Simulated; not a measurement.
input.yaml

```yaml
crystal:
  lattice:
    - [0.0, 3.2584993195, 3.2584993195]
    - [3.2584993195, 0.0, 3.2584993195]
    - [3.2584993195, 3.2584993195, 0.0]
  atoms:
    - { symbol: La, position: [0.125, 0.125, 0.125] }
    - { symbol: La, position: [0.875, 0.875, 0.875] }
hamiltonian:
  xc: lda
  pseudopotentials:
    kind: paw_fr
    paw:
      La: "pseudopotentials/La.paw"
basis:
  ecutwfc: 420
  fft_grid_basis: typed
kpoints:
  mp_grid: { grid: [8, 8, 8], shift: [0, 0, 0] }
magnetization:
  noncollinear: true
  spin_orbit: true
scf:
  occupations: { method: fermi_dirac, width: 0.1 }
output:
  write_density: true
  write_potential: true
  elf: true
  volumetric_format: npy
```

Terminal output

```
Warning: the record states the generating functional pbe (its physics header spells it `PBE`), which answers neither for hamiltonian.xc's functional nor for the lda family's — results may be inconsistent (PPs are generated against a specific XC)
Engine: dft, x86_64-unknown-linux-gnu
Pseudopotentials: kind: paw_fr
Pseudopotential: La, paw_fr, valence charge 11, recommended cutoff 420 eV (normal) 
Functional definition: SPW92
  exchange = slater_x
  correlation = pw_c
non-collinear run that drives no moment, with spin-orbit: no starting moment large enough to seed its density (crystal.atoms[].spin), no starting occupations that ask for one, no magnetisation constraint and no magnetic field, so the semilocal B_xc is pinned to zero
Crystal: 2 atoms, lattice volume = 69.196 Å³
Basis set: ecut = 420 eV, 1363 PW (Γ)
Bands: 30, of which v1, the nominal top of the filled ones, is band 22 counted from 1 (21 counted from 0)
Symmetry: 48 space group operations + 48 with time reversal
Magnetic group: BNS 227.129 (UNI 1631), of the structure as read, at distance tolerance 4.1e-5 Å
k-points: 29 of 512
Projection manifold: j_resolved (fully-relativistic pseudo-atomic orbitals)
Non-local potential: La, projectors of the file, l = 0: 3, l = 1: 4, l = 2: 4, l = 3: 6
PAW form: soft (Blöchl's): semilocal exchange-correlation on the pseudo side does not see the compensation charge
PAW frozen core: La, regenerated for the run's functional, and the local potential with it (the file was generated under x = pbe(κ = 0.804, μ = 0.2195149727645171), c = pbe(β = 0.06672455060314922))
PAW one-centre angular grid: La, 590 points (default); XC on 64 Gauss nodes
Initial density: superposition of atomic densities (chi_scale 0.1, normalization cell)
Initial wavefunctions: pseudopotential atomic-orbital guess
Functional: x = slater, c = lda
SCF iter   1: F=—  HF=-12161.320153 eV  |F-HF|=—  |Δ(HF+E_count)|=         —  Δρ=3.68e-2  dr2=1.23e0  dr2_m=0.00e0 (ungated)  ethr=3.10e-3  |M|=0.00e0 ∫|m|=0.00e0 μB  |m|>n=0.0e0 m-floor=0.0e0 τ_xc=0.0e0  β_m=0.30  ⟨swp⟩=3.2  Hψ=2651  notcnv=0
spin=Noncollinear: Kerker preconditioning applied to the charge; magnetization (m_x, m_y, m_z) channels mix plain (no charge-response kernel on spin).
SCF iter   2: F=—  HF=-12161.107913 eV  |F-HF|=—  |Δ(HF+E_count)|=   2.12e-1  Δρ=2.82e-2  dr2=7.65e-1  dr2_m=0.00e0 (ungated)  ethr=3.10e-3  |M|=0.00e0 ∫|m|=0.00e0 μB  |m|>n=0.0e0 m-floor=0.0e0 τ_xc=0.0e0  β_m=0.65  ⟨swp⟩=1.5  Hψ=574  notcnv=0
SCF iter   3: F=—  HF=-12160.801198 eV  |F-HF|=—  |Δ(HF+E_count)|=   3.07e-1  Δρ=4.15e-3  dr2=1.35e-2  dr2_m=0.00e0 (ungated)  ethr=3.10e-3  |M|=0.00e0 ∫|m|=0.00e0 μB  |m|>n=0.0e0 m-floor=0.0e0 τ_xc=0.0e0  β_m=0.82  ⟨swp⟩=3.3  Hψ=702  notcnv=0
SCF iter   4: F=—  HF=-12160.800870 eV  |F-HF|=—  |Δ(HF+E_count)|=   3.28e-4  Δρ=1.28e-3  dr2=2.44e-3  dr2_m=0.00e0 (ungated)  ethr=6.16e-5  |M|=0.00e0 ∫|m|=0.00e0 μB  |m|>n=0.0e0 m-floor=0.0e0 τ_xc=0.0e0  β_m=0.90  ⟨swp⟩=2.8  Hψ=810  notcnv=0
SCF iter   5: F=—  HF=-12160.800441 eV  |F-HF|=—  |Δ(HF+E_count)|=   4.29e-4  Δρ=3.46e-4  dr2=8.56e-5  dr2_m=0.00e0 (ungated)  ethr=1.11e-5  |M|=0.00e0 ∫|m|=0.00e0 μB  |m|>n=0.0e0 m-floor=0.0e0 τ_xc=0.0e0  β_m=0.95  ⟨swp⟩=2.0  Hψ=536  notcnv=0
SCF iter   6: F=—  HF=-12160.800457 eV  |F-HF|=—  |Δ(HF+E_count)|=   1.60e-5  Δρ=6.09e-5  dr2=2.95e-6  dr2_m=0.00e0 (ungated)  ethr=3.89e-7  |M|=0.00e0 ∫|m|=0.00e0 μB  |m|>n=0.0e0 m-floor=0.0e0 τ_xc=0.0e0  β_m=0.98  ⟨swp⟩=2.3  Hψ=789  notcnv=0
SCF iter   7: F=—  HF=-12160.800458 eV  |F-HF|=—  |Δ(HF+E_count)|=   1.20e-6  Δρ=1.75e-5  dr2=2.28e-7  dr2_m=0.00e0 (ungated)  ethr=1.34e-8  |M|=0.00e0 ∫|m|=0.00e0 μB  |m|>n=0.0e0 m-floor=0.0e0 τ_xc=0.0e0  β_m=0.99  ⟨swp⟩=3.0  Hψ=873  notcnv=0
SCF iter   8: F=-12160.800458 eV  HF=-12160.800458 eV  |F-HF|=3.91e-9  |Δ(HF+E_count)|=   8.29e-8  Δρ=2.64e-6  dr2=3.83e-9  dr2_m=0.00e0 (ungated)  ethr=4.55e-10  |M|=0.00e0 ∫|m|=0.00e0 μB  |m|>n=0.0e0 m-floor=0.0e0 τ_xc=0.0e0  ⟨swp⟩=8.3  Hψ=1637  notcnv=0
SCF 1 converged in 8 iterations: F = -12160.800458 eV  dr2 = 3.83e-9
SCF converged after 8 iterations
Magnetization: |M| = 0.0000 μB,  M = (+0.0000, +0.0000, +0.0000) μB
Absolute magnetization: 0.0000 μB (∫|m|)
  site 0: m = (+0.0000, +0.0000, +0.0000) μB, |m| = 0.0000 μB  (R = 1.16 Å)
  site 1: m = (+0.0000, +0.0000, +0.0000) μB, |m| = 0.0000 μB  (R = 1.16 Å)
Free energy (F): -12160.800458 eV
Harris-Foulkes:  -12160.800458 eV  (|F-HF|=3.91e-9)
Internal energy: -12160.740437 eV  (E = F + TS)
E sigma→0 (E₀):  -12160.770447 eV
Entropy (-TS):   -0.060021 eV (-30.010 meV/atom)
Fermi energy:    11.215596 eV
--- Per-component energies (eV) ---
  E_band       = -89.163611
  E_kinetic    = 400.307764
  E_local      = -828.933450  (includes V_loc(G=0)·N_el)
  E_nonlocal   = 200.108861
  E_hartree    = 287.212293
  E_xc         = -280.485379
  E_vxc        = -299.980452  (∫ρ·V_xc dr)
  E_paw        = -10499.407098  (= ΣΔE_a)
  E_vpaw       = -135.091440  (= ΣTr[D̂ρ^β])
  E_aug_tail   = -0.000000  (compensation charges beyond the density's cutoff)
  E_ewald      = -1440.191468
  E_core_change = 0.648040  (= ΣΔE_core)
  E_smearing   = -0.060021  (= −TS)
  E_closure    = 0.000000  (closes the sum)
  Σ components = -12160.800458   (vs F -12160.800458, Δ=0.00e0)
--- Band table (eV; the first three rows and the last of 29) ---
  k-point 0: bands = ["-22.3775", "-22.3775", "-20.2955", "-20.2955", "-8.1009", "-8.1009", "-5.9135", "-5.9135", "-5.8772", "-5.8772", "-5.8772", "-5.8772", "-3.3719", "-3.3719", "-3.3719", "-3.3719", "8.8820", "8.8820", "10.4354", "10.4354", "10.4354", "10.4354", "12.1661", "12.1661", "12.1661", "12.1661", "12.1719", "12.1719", "12.8639", "12.8639"]
  k-point 1: bands = ["-22.3272", "-22.3272", "-20.3661", "-20.3661", "-8.0827", "-8.0827", "-6.3941", "-6.3941", "-5.9354", "-5.9354", "-5.3362", "-5.3362", "-3.3823", "-3.3823", "-3.2863", "-3.2863", "9.1592", "9.1592", "10.2916", "10.2916", "10.2946", "10.2946", "12.1123", "12.1123", "12.4691", "12.4691", "12.4840", "12.4840", "12.7575", "12.7575"]
  k-point 2: bands = ["-22.1889", "-22.1889", "-20.5526", "-20.5526", "-8.0381", "-8.0381", "-6.7934", "-6.7934", "-6.0627", "-6.0627", "-4.7791", "-4.7791", "-3.4090", "-3.4090", "-3.0926", "-3.0926", "9.7643", "9.7643", "10.1690", "10.1690", "10.1743", "10.1743", "12.0174", "12.0174", "12.1721", "12.1721", "12.4209", "12.4209", "12.4780", "12.4780"]
  k-point 28: bands = ["-21.4278", "-21.4278", "-21.4235", "-21.4235", "-7.9836", "-7.9836", "-7.4894", "-7.4894", "-5.7269", "-5.7269", "-4.4444", "-4.4444", "-3.3648", "-3.3648", "-2.5496", "-2.5496", "9.2018", "9.2018", "9.2753", "9.2753", "11.2733", "11.2733", "11.2818", "11.2818", "12.4722", "12.4722", "12.4918", "12.4918", "12.5644", "12.5644"]
```

Cost: the run behind this (2 atoms in its input) took 17 s (wall time) on 2 threads (processor not recorded). The program was a development build.
